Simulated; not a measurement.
# How the conductance of Ti/MgO/TiB2 changes with thickness, part 2 of 6

Wanted: T(E), the conductance and its decay constant for Ti/MgO/TiB2. The lower electrode is Ti hcp(0001), the upper one TiB2 AlB2(0001); the barrier is MgO rock salt(111) (Mg and Mg faces). In the first transport cell, after relaxation, the nearest pair of electrode and barrier is Ti–Mg at 3.08 Å, at a slant, at the lower face and B–Mg at 2.19 Å, along the normal, at the upper one. All share a net of side 2.93 Å, which strains the lower electrode by +0.0 %, the upper one by -3.3 % and the barrier by -2.5 %, against typed lattice constants near PBE's. The first steps treat the bulk electrodes alone.

PBE DFT, plane waves, PAW files (the session's first sound run).

So far: Starting point; The strained electrode, 2 atoms, electrode Ti hcp(0001).

**3. Layer spacing of the electrode, 3 atoms, electrode TiB2 AlB2(0001)**

System of this step: TiB2. The structure is hexagonal, space group P6/mmm (No. 191). Conventional cell: a = 2.930 Å, b = 2.930 Å, c = 3.305 Å, α = 90.00°, β = 90.00°, γ = 120.00°. Nearest to Ti lie 12 B at 2.36 Å. Nearest to B lie 3 B at 1.69 Å and 6 Ti at 2.36 Å. Farther neighbours are not listed.

The electrode is held to the junction's net and relaxed along the normal; its spacing is used for the ideal lead layers.

Input file input.yaml:

```yaml
crystal:
  lattice:
    - [2.93, 0.0, 0.0]
    - [-1.465, 2.5374544331, 0.0]
    - [0.0, 0.0, 3.304620462]
  atoms:
    - { symbol: Ti, position: [0.0, 0.0, 0.0] }
    - { symbol: B, position: [0.3333333333, 0.6666666667, 0.5] }
    - { symbol: B, position: [0.6666666667, 0.3333333333, 0.5] }
kpoints:
  mp_grid: { grid: [18, 18, 10] }
scf:
  occupations: { method: fermi_dirac, width: 0.1 }
  max_iter: 150
hamiltonian:
  xc: pbe
relax:
  f_tol: 0.01
  max_steps: 40
  cell: { fix: [a, b, angles] }
```

The run is started by

```bash
$ dft run input.yaml --threads 4 --pin off --max-ram 18432MiB --backend cpu --events-out ev --progress --plain --runs-dir out
```

Numbers of over 12 decimals in the logs are rounded to 6 here.

The program printed:

```text
[...]
Crystal: 3 atoms, lattice volume = 24.569 Å³
Basis set: ecut = 420 eV, 467 PW (Γ), exchange–correlation on 40×40×48 points (8 copies of the dense FFT grid, shifted against one another)
Bands: 13, of which v1, the nominal top of the filled ones, is band 9 counted from 1 (8 counted from 0)
Symmetry: 24 space group operations
[...]
k-points: 222 of 3240
[...]
SCF iter   1: F=—  HF=-2814.565711 eV  |F-HF|=—  |Δ(HF+E_count)|=         —  Δρ=2.83e-3  dr2=2.07e-3  ethr=1.77e-3  ⟨swp⟩=4.5  Hψ=14324  notcnv=0
[...]
SCF iter   6: F=-2814.564964 eV  HF=-2814.564964 eV  |F-HF|=5.05e-11  |Δ(HF+E_count)|=   8.80e-9  Δρ=5.20e-7  dr2=1.79e-11  ethr=6.00e-11  ⟨swp⟩=1.6  Hψ=9119  notcnv=0
SCF 1 converged in 6 iterations: F = -2814.564964 eV  dr2 = 1.79e-11
[...]
relax step   1: F+E_penalty+E_count = -2814.56496387 eV  Δ(F+E_penalty+E_count) = +0.000e0 eV  max|allowed force component| = 2.591e-16 eV/Å  Δτ_max = 0.0000 Å  P = +14.934 GPa  Ω = 24.569 Å³  fix = [a, b, alpha, beta, gamma]  reactions: a +24.649, b +24.649 GPa  (6 SCF iters, dr2 threshold 1.00e-7 eV, accepted)
Crystal: 3 atoms, lattice volume = 24.367 Å³
Basis set: ecut = 420 eV, 455 PW (Γ), exchange–correlation on 40×40×48 points (8 copies of the dense FFT grid, shifted against one another)
[...]
SCF iter   6: F=-2814.568353 eV  HF=-2814.568353 eV  |F-HF|=9.09e-13  |Δ(HF+E_count)|=  5.96e-11  Δρ=2.11e-7  dr2=4.95e-12  ethr=3.88e-12  ⟨swp⟩=1.0  Hψ=8241  notcnv=0
SCF 2 converged in 6 iterations: F = -2814.568353 eV  dr2 = 4.95e-12
relax step   2: F+E_penalty+E_count = -2814.56835297 eV  Δ(F+E_penalty+E_count) = -3.389e-3 eV  max|allowed force component| = 1.619e-16 eV/Å  Δτ_max = 0.0000 Å  P = +17.053 GPa  Ω = 24.367 Å³  energy of the carried Pulay correction = +2.751e-4 eV  fix = [a, b, alpha, beta, gamma]  reactions: a +25.784, b +25.784 GPa  (6 SCF iters, dr2 threshold 3.00e-7 eV, accepted)
Crystal: 3 atoms, lattice volume = 24.347 Å³
[...]
SCF iter   6: F=-2814.568406 eV  HF=-2814.568406 eV  |F-HF|=1.82e-12  |Δ(HF+E_count)|=    0.00e0  Δρ=2.56e-8  dr2=8.83e-14  ethr=1.00e-12  ⟨swp⟩=1.0  Hψ=6660  notcnv=0
SCF 3 converged in 6 iterations: F = -2814.568406 eV  dr2 = 8.83e-14
relax step   3: F+E_penalty+E_count = -2814.56840598 eV  Δ(F+E_penalty+E_count) = -5.301e-5 eV  max|allowed force component| = 2.220e-16 eV/Å  Δτ_max = 0.0000 Å  P = +17.271 GPa  Ω = 24.347 Å³  energy of the carried Pulay correction = +3.028e-4 eV  fix = [a, b, alpha, beta, gamma]  reactions: a +25.901, b +25.901 GPa  (6 SCF iters, dr2 threshold 3.00e-7 eV, accepted)
[...]
SCF iter   8: F=-2814.568129 eV  HF=-2814.568129 eV  |F-HF|=4.55e-13  |Δ(HF+E_count)|=  9.09e-13  Δρ=3.83e-10  dr2=1.09e-17  ethr=1.00e-12  ⟨swp⟩=1.8  Hψ=6960  notcnv=0
SCF 4 converged in 8 iterations: F = -2814.568129 eV  dr2 = 1.09e-17
relax step   4: F+E_penalty+E_count = -2814.56812889 eV  Δ(F+E_penalty+E_count) = +2.771e-4 eV  max|allowed force component| = 2.220e-16 eV/Å  Δτ_max = 0.0000 Å  P = +17.257 GPa  Ω = 24.347 Å³  fix = [a, b, alpha, beta, gamma]  reactions: a +25.893, b +25.893 GPa  stress off target by 1.48e-2 GPa on what of the cell is left free  SCF on the basis re-selected at this cell (its energy is not comparable with the rows above)  (8 SCF iters)
basis re-selected at this cell: Δ(F+E_penalty+E_count) = +2.771e-4 eV, ΔP = -0.014 GPa vs the last step (what re-selecting the basis moved, of the pressure what is left beyond the Pulay correction that the steps carried, after the strain that the cell walked since its last selection, with what the two solves' SCF thresholds leave and, on support functions, any second-order correction that the steps lacked; it is no m [...]
SCF converged after 8 iterations
Free energy (F): -2814.568129 eV
[...]
Internal energy: -2814.557264 eV  (E = F + TS)
E sigma→0 (E₀):  -2814.562697 eV
Entropy (-TS):   -0.010864 eV (-3.621 meV/atom)
Fermi energy:    16.049634 eV
[...]
--- Stress (GPa, compression-positive) ---
       25.893044       0.000000      -0.000000
        0.000000      25.893044      -0.000000
       -0.000000      -0.000000      -0.014847
  P = ⅓ Tr σ = 17.2571 GPa (172.571 kbar)
--- Relaxed structure (3 steps of the walk, 3 accepted, 1 SCFs on fresh bases) ---
[...]
cell:  # Å, volume = 24.3467 Å³
    - [2.930000, 0, 0]
    - [-1.465000, 2.537454, 0]
    - [0, 0, 3.274715]
  atoms:
    - { symbol: Ti, position: [0, 0, 0.0] }
    - { symbol: B, position: [0.333333, 0.666667, 0.5] }
    - { symbol: B, position: [0.666667, 0.333333, 0.5] }
```

Elapsed: 4.6 s, on 4 threads of Arm Neoverse V1, shared host; peak memory 0.38 GiB.

Relaxation path:

| step | energy less that of the first step (eV) | largest force component (eV/Å) | pressure (GPa) | volume (Å³) |
| --- | --- | --- | --- | --- |
| 1 | 0.0000 | 0.0000 | 14.93 | 24.57 |
| 2 | -0.0034 | 0.0000 | 17.05 | 24.37 |
| 3 | -0.0034 | 0.0000 | 17.27 | 24.35 |
| 4* | -0.0032 | 0.0000 | 17.26 | 24.35 |

Relaxation steps marked * repeat the geometry before them on a plane-wave basis chosen anew for their cell, so energy and pressure can jump there.

Forces are held to the 24 operations that the run works with; a distortion that breaks them can't arise in this run.

| conventional cell, symmetrised | before | after | change |
| --- | --- | --- | --- |
| a (Å) | 2.930 | 2.930 | +0.0 % |
| b (Å) | 2.930 | 2.930 | +0.0 % |
| c (Å) | 3.305 | 3.275 | -0.9 % |
| volume (Å³/atom) | 8.19 | 8.12 | -0.9 % |

Final coordinates:

```cif
data_structure
_symmetry_space_group_name_H-M 'P 1'
_symmetry_Int_Tables_number 1
_cell_length_a 2.9300
_cell_length_b 2.9300
_cell_length_c 3.2747
_cell_angle_alpha 90.000
_cell_angle_beta 90.000
_cell_angle_gamma 120.000
_cell_volume 24.35
loop_
_atom_site_label
_atom_site_type_symbol
_atom_site_fract_x
_atom_site_fract_y
_atom_site_fract_z
_atom_site_occupancy
Ti1 Ti 0.00000 0.00000 0.00000 1
B2 B 0.33333 0.66667 0.50000 1
B3 B 0.66667 0.33333 0.50000 1
```

Numbers from this step:

```
free energy  : -2814.5681 eV
Fermi energy : 16.05 eV
pressure     : 17.26 GPa
```

**4. Relaxing the interfaces**

System of this step: Ti/MgO/TiB2. The cell holds 17 atoms: 6 Ti, 4 Mg, 3 O and 4 B. Its edges and angles: a = 2.930 Å, b = 2.930 Å, c = 40.272 Å, α = 90.0°, β = 90.0°, γ = 120.0°. Vacuum lies along c.

The starting distances are typed guesses, too rough for a quantity that is exponential in distance. A short slab in vacuum serves: only the barrier and the layers next to it are taken over, and later cells can add or drop layers in the barrier's middle. The dipole correction removes the field that unlike faces would set up across the vacuum.

Input file input.yaml:

```yaml
crystal:
  lattice:
    - [2.93, 0.0, 0.0]
    - [-1.465, 2.5374544331, 0.0]
    - [0.0, 0.0, 40.271989738]
  atoms:
    - { symbol: Ti, position: [0.0, 0.0, 0.1986492362] }
    - { symbol: Ti, position: [0.33333333, 0.66666667, 0.2563816704] }
    - { symbol: Ti, position: [0.0, 0.0, 0.3141141047] }
    - { symbol: Ti, position: [0.33333333, 0.66666667, 0.3718465389] }
    - { symbol: Mg, position: [0.66666667, 0.33333333, 0.4351633862] }
    - { symbol: O, position: [0.0, 0.0, 0.4661616212] }
    - { symbol: Mg, position: [0.33333333, 0.66666667, 0.4971598563] }
    - { symbol: O, position: [0.66666667, 0.33333333, 0.5281580913] }
    - { symbol: Mg, position: [0.0, 0.0, 0.5591563264] }
    - { symbol: O, position: [0.33333333, 0.66666667, 0.5901545614] }
    - { symbol: Mg, position: [0.66666667, 0.33333333, 0.6211527965] }
    - { symbol: B, position: [0.66666667, 0.33333333, 0.6782644519] }
    - { symbol: B, position: [0.0, 0.0, 0.6782644519] }
    - { symbol: Ti, position: [0.33333333, 0.66666667, 0.7192932225] }
    - { symbol: B, position: [0.66666667, 0.33333333, 0.7603219932] }
    - { symbol: B, position: [0.0, 0.0, 0.7603219932] }
    - { symbol: Ti, position: [0.33333333, 0.66666667, 0.8013507638] }
kpoints:
  mp_grid: { grid: [12, 12, 1] }
scf:
  occupations: { method: fermi_dirac, width: 0.1 }
  max_iter: 150
hamiltonian:
  xc: pbe
efield:
  axis: 3
  dipole_correction: true
relax:
  f_tol: 0.04
  max_steps: 60
output:
  forces: true
```

The program printed:

```text
[...]
Crystal: 17 atoms, lattice volume = 299.412 Å³
Basis set: ecut = 420 eV, 5787 PW (Γ), exchange–correlation on 40×40×540 points (8 copies of the dense FFT grid, shifted against one another)
Bands: 88, of which v1, the nominal top of the filled ones, is band 71 counted from 1 (70 counted from 0)
Symmetry: 6 space group operations
[...]
k-points: 19 of 144 (time reversal used)
[...]
SCF iter   1: F=—  HF=-25029.564672 eV  |F-HF|=—  |Δ(HF+E_count)|=         —  Δρ=2.15e-2  dr2=1.26e2  ethr=1.77e-3  p=-0.047 e·Å  D=-2.81e-2 V/Å  ΔV_dip=1.13 eV  dr2_dipole=1.77e2  V_vac-E_F(+/−)=5.14/4.01 eV  ⟨swp⟩=8.9  Hψ=7969  notcnv=0
efield: sawtooth ramp at fractional position 0.9500 (placed from the atoms, in the widest stretch of the axis that holds none; the zero of the levels goes with the place), width 0.1000; the density the first Hamiltonian is built on has a dipole p = -0.047 e·Å; the dipole correction subtracts the counter field D = -2.81e-2 V/Å, which shifts the + side's vacuum level by +1.13 eV against the − side's; the planar-averaged density in the ramp window peaks in size at 1.8e-4 e/Å³
[...]
SCF iter   2: F=—  HF=-25029.234948 eV  |F-HF|=—  |Δ(HF+E_count)|=   3.30e-1  Δρ=1.05e-2  dr2=5.19e0  ethr=1.77e-3  p=-0.021 e·Å  D=-1.28e-2 V/Å  ΔV_dip=0.51 eV  dr2_dipole=6.44e0  V_vac-E_F(+/−)=4.93/4.42 eV  ⟨swp⟩=2.8  Hψ=2219  notcnv=0
[...]
SCF iter   7: F=-25029.176659 eV  HF=-25029.176696 eV  |F-HF|=3.74e-5  |Δ(HF+E_count)|=   1.42e-5  Δρ=6.47e-5  dr2=2.85e-5  ethr=2.82e-8  p=-0.010 e·Å  D=-6.23e-3 V/Å  ΔV_dip=0.25 eV  dr2_dipole=1.66e-5  V_vac-E_F(+/−)=4.68/4.42 eV  ⟨swp⟩=4.6  Hψ=7181  notcnv=0
WARN: efield: at this solve's end the planar-averaged density reaches 1.99e-5 e/Å³ inside the ramp window [0.9252, 0.0748] (bound 1e-5 e/Å³); the window's nearer edge stands 4.99 Å from this solve's nearest atom along the axis. Its work functions, free energy, forces, stress, dipole, levels and responses can be off, and this figure does not tell by how much. A short vacuum, a low `basis.ecutwfc` or `basis.ecutrho_ratio` and negative occupations (`scf.occupations.method`) can put density there. See the manual's quickstart, § The vacuum guard
SCF 1 converged in 7 iterations: F = -25029.176659 eV  dr2 = 2.85e-5
[...]
relax step   1: F+E_penalty+E_count = -25029.17665901 eV  Δ(F+E_penalty+E_count) = +0.000e0 eV  max|allowed force component| = 9.047e-1 eV/Å  Δτ_max = 0.0000 Å  (7 SCF iters, dr2 threshold 4.00e-5 eV, accepted)
[...]
SCF iter   1: F=—  HF=-25029.770768 eV  |F-HF|=—  |Δ(HF+E_count)|=         —  Δρ=1.74e-2  dr2=2.35e1  ethr=3.10e-3  p=-0.010 e·Å  D=-6.23e-3 V/Å  ΔV_dip=0.25 eV  dr2_dipole=3.14e1  V_vac-E_F(+/−)=4.64/4.39 eV  ⟨swp⟩=5.7  Hψ=4711  notcnv=0
efield: sawtooth ramp at fractional position 0.9500 (handed on by an earlier solve), width 0.1000; the density the first Hamiltonian is built on has a dipole p = -0.010 e·Å; the dipole correction subtracts the counter field D = -6.23e-3 V/Å, which shifts the + side's vacuum level by +0.25 eV against the − side's; the planar-averaged density in the ramp window peaks in size at 2.1e-5 e/Å³
[...]
SCF iter   2: F=—  HF=-25029.540683 eV  |F-HF|=—  |Δ(HF+E_count)|=   2.30e-1  Δρ=8.59e-3  dr2=9.79e-1  ethr=3.10e-3  p=-0.014 e·Å  D=-8.24e-3 V/Å  ΔV_dip=0.33 eV  dr2_dipole=2.44e-1  V_vac-E_F(+/−)=4.56/4.23 eV  ⟨swp⟩=2.3  Hψ=2722  notcnv=0  defer=2
[...]
SCF iter   8: F=-25029.425402 eV  HF=-25029.425403 eV  |F-HF|=1.93e-6  |Δ(HF+E_count)|=   1.99e-6  Δρ=4.19e-5  dr2=1.06e-5  ethr=3.60e-8  p=-0.015 e·Å  D=-8.81e-3 V/Å  ΔV_dip=0.35 eV  dr2_dipole=2.64e-7  V_vac-E_F(+/−)=4.72/4.36 eV  ⟨swp⟩=5.1  Hψ=5263  notcnv=0
[...]
SCF 2 converged in 8 iterations: F = -25029.425402 eV  dr2 = 1.06e-5
[...]
relax step   2: F+E_penalty+E_count = -25029.42540157 eV  Δ(F+E_penalty+E_count) = -2.487e-1 eV  max|allowed force component| = 6.019e-1 eV/Å  Δτ_max = 0.1939 Å  (8 SCF iters, dr2 threshold 5.11e-5 eV, accepted)
SCF iter   1: F=—  HF=-25029.730544 eV  |F-HF|=—  |Δ(HF+E_count)|=         —  Δρ=1.96e-2  dr2=2.25e1  ethr=3.10e-3  p=-0.015 e·Å  D=-8.81e-3 V/Å  ΔV_dip=0.35 eV  dr2_dipole=2.31e-1  V_vac-E_F(+/−)=4.70/4.34 eV  ⟨swp⟩=5.1  Hψ=4054  notcnv=0  defer=1
[...]
SCF iter   8: F=-25029.466137 eV  HF=-25029.466141 eV  |F-HF|=4.08e-6  |Δ(HF+E_count)|=   2.55e-6  Δρ=1.86e-5  dr2=3.68e-6  ethr=1.59e-8  p=-0.015 e·Å  D=-9.20e-3 V/Å  ΔV_dip=0.37 eV  dr2_dipole=2.40e-6  V_vac-E_F(+/−)=4.74/4.36 eV  ⟨swp⟩=4.4  Hψ=4983  notcnv=0
[...]
SCF 3 converged in 8 iterations: F = -25029.466137 eV  dr2 = 3.68e-6
relax step   3: F+E_penalty+E_count = -25029.46613686 eV  Δ(F+E_penalty+E_count) = -4.074e-2 eV  max|allowed force component| = 4.075e-1 eV/Å  Δτ_max = 0.1912 Å  (8 SCF iters, dr2 threshold 2.26e-5 eV, accepted)
[...]
relax step   4: F+E_penalty+E_count = -25029.49219436 eV  Δ(F+E_penalty+E_count) = -2.606e-2 eV  max|allowed force component| = 1.510e-1 eV/Å  Δτ_max = 0.0737 Å  (6 SCF iters, dr2 threshold 7.35e-5 eV, accepted)
[...]
relax step   5: F+E_penalty+E_count = -25029.49513711 eV  Δ(F+E_penalty+E_count) = -2.943e-3 eV  max|allowed force component| = 1.766e-1 eV/Å  Δτ_max = 0.0283 Å  (8 SCF iters, dr2 threshold 3.13e-6 eV, accepted)
[...]
relax step   6: F+E_penalty+E_count = -25029.49671457 eV  Δ(F+E_penalty+E_count) = -1.577e-3 eV  max|allowed force component| = 8.358e-2 eV/Å  Δτ_max = 0.0140 Å  (6 SCF iters, dr2 threshold 4.28e-6 eV, accepted)
SCF iter   1: F=—  HF=-25029.497413 eV  |F-HF|=—  |Δ(HF+E_count)|=         —  Δρ=3.35e-4  dr2=6.62e-3  ethr=3.09e-5  p=-0.014 e·Å  D=-8.62e-3 V/Å  ΔV_dip=0.35 eV  dr2_dipole=1.94e-4  V_vac-E_F(+/−)=4.74/4.40 eV  ⟨swp⟩=2.1  Hψ=2247  notcnv=0  defer=7
[...]
SCF iter   7: F=-25029.497166 eV  HF=-25029.497166 eV  |F-HF|=4.98e-8  |Δ(HF+E_count)|=   3.05e-8  Δρ=2.44e-6  dr2=4.34e-8  ethr=7.04e-11  p=-0.014 e·Å  D=-8.62e-3 V/Å  ΔV_dip=0.35 eV  dr2_dipole=3.15e-8  V_vac-E_F(+/−)=4.74/4.39 eV  ⟨swp⟩=5.3  Hψ=5653  notcnv=0
[...]
SCF 7 converged in 7 iterations: F = -25029.497166 eV  dr2 = 4.34e-8
relax step   7: F+E_penalty+E_count = -25029.49716558 eV  Δ(F+E_penalty+E_count) = -4.510e-4 eV  max|allowed force component| = 9.061e-3 eV/Å  Δτ_max = 0.0043 Å  (7 SCF iters, accepted)
SCF converged after 7 iterations
Free energy (F): -25029.497166 eV
[...]
Internal energy: -25029.201348 eV  (E = F + TS)
E sigma→0 (E₀):  -25029.349257 eV
Entropy (-TS):   -0.295818 eV (-17.401 meV/atom)
Fermi energy:    6.901909 eV
Dipole field:    D = -0.008819 V/Å  (p = -0.014592 e·Å, saw-weighted, corrected)
Work function:   Φ+ = 4.7441 eV   Φ− = 4.3889 eV
Levels:          The Fermi level and band energies are counted from a zero that moves with the ramp; work functions are not
Vacuum region:   at the solve's end the planar-averaged density reaches 1.09e-5 e/Å³ inside the ramp window [0.9240, 0.0737] (bound 1e-5 e/Å³), and -1.03e-6 e/Å³ on another of its planes
[...]
--- Forces (eV/Å), atoms counted from 1 ---
  atom   1  Ti     0.00000000    -0.00000000    -0.00028870
  atom   2  Ti     0.00000000     0.00000000     0.00003405
  atom   3  Ti     0.00000000    -0.00000000     0.00053874
  atom   4  Ti     0.00000000     0.00000000    -0.00026964
  atom   5  Mg    -0.00000000    -0.00000000     0.00334406
  atom   6  O      0.00000000    -0.00000000    -0.00243956
  atom   7  Mg     0.00000000     0.00000000     0.00149894
  atom   8  O      0.00000000     0.00000000    -0.00346912
  atom   9  Mg     0.00000000     0.00000000    -0.00905730
  atom  10  O      0.00000000     0.00000000     0.00840878
  atom  11  Mg     0.00000000     0.00000000    -0.00799003
  atom  12  B     -0.00000000     0.00000000     0.00291794
  atom  13  B      0.00000000     0.00000000     0.00619458
  atom  14  Ti     0.00000000    -0.00000000    -0.00018956
  atom  15  B      0.00000000    -0.00000000    -0.00006496
  atom  16  B      0.00000000     0.00000000    -0.00010718
  atom  17  Ti     0.00000000    -0.00000000     0.00100334
  max |Σ_I F_I| component: 6.44e-5 eV/Å
--- Relaxed structure (7 steps of the walk, 7 accepted, 0 SCFs on fresh bases) ---
  F+E_penalty+E_count = -25029.49716558 eV   max|allowed force component| = 9.061e-3 eV/Å
  atoms:
    - { symbol: Ti, position: [3.742885397980353e-17, 2.6827188085111964e-17, 0.203205] }
    - { symbol: Ti, position: [0.333333, 0.666667, 0.257288] }
    - { symbol: Ti, position: [3.51513094300048e-17, 2.682718808511186e-17, 0.317177] }
    - { symbol: Ti, position: [0.333333, 0.666667, 0.373096] }
    - { symbol: Mg, position: [0.666667, 0.333333, 0.437051] }
    - { symbol: O, position: [3.610773862304293e-17, 2.682718808511128e-17, 0.469852] }
    - { symbol: Mg, position: [0.333333, 0.666667, 0.499588] }
    - { symbol: O, position: [0.666667, 0.333333, 0.531328] }
    - { symbol: Mg, position: [3.348923280201791e-17, 2.682718808511234e-17, 0.561130] }
    - { symbol: O, position: [0.333333, 0.666667, 0.592798] }
    - { symbol: Mg, position: [0.666667, 0.333333, 0.622694] }
    - { symbol: B, position: [0.666667, 0.333333, 0.676974] }
    - { symbol: B, position: [2.2573749250174902e-17, 2.6827188085112072e-17, 0.673085] }
    - { symbol: Ti, position: [0.333333, 0.666667, 0.714758] }
    - { symbol: B, position: [0.666667, 0.333333, 0.755753] }
    - { symbol: B, position: [2.3340955903567266e-17, 2.6827188085112343e-17, 0.755646] }
    - { symbol: Ti, position: [0.333333, 0.666667, 0.794492] }
```

Run time: 78 s. Hardware: 4 threads; peak memory 1.1 GiB; 5.1 min of CPU time.

This run has no spin polarisation, although Ti can carry a moment.

Step by step:

| step | energy less that of the first step (eV) | largest force component (eV/Å) |
| --- | --- | --- |
| 1 | 0.0000 | 0.9046 |
| 2 | -0.2487 | 0.6019 |
| 3 | -0.2895 | 0.4075 |
| 4 | -0.3155 | 0.1510 |
| 5 | -0.3185 | 0.1766 |
| 6 | -0.3201 | 0.0836 |
| 7 | -0.3205 | 0.0091 |

Forces are held to the 6 operations that the run works with; a distortion that breaks them can't arise in this run.

The atoms that moved most (Å):

| atom | dx | dy | dz | length |
| --- | --- | --- | --- | --- |
| Ti17 | 0.000 | 0.000 | -0.276 | 0.276 |
| B13 | 0.000 | 0.000 | -0.209 | 0.209 |
| B16 | 0.000 | 0.000 | -0.188 | 0.188 |
| B15 | 0.000 | 0.000 | -0.184 | 0.184 |
| Ti1 | 0.000 | 0.000 | 0.183 | 0.183 |
| Ti14 | 0.000 | 0.000 | -0.183 | 0.183 |
| O6 | 0.000 | 0.000 | 0.149 | 0.149 |
| O8 | 0.000 | 0.000 | 0.128 | 0.128 |

Numbers from this step:

| Item | Value |
| --- | --- |
| free energy | -25029.4972 eV |
| Fermi energy | 6.902 eV |

The largest force component on a free atom ends at 0.0091 eV/Å. At one or more of this run's solves the program warned of density in the dipole ramp over its bound, where dipole, forces and levels can be off.

(Part 2 of 6 ends here.)

[Logs are printed without paths, hosts, clocks, repeated set-up lines and the standing remarks that a program may print on its own settings, such as how far it seeks lower states.]

[Hosts, paths, dates, database ids (printed as entryN), source tags and the programs' standing remarks are cut or masked in the printed files.]
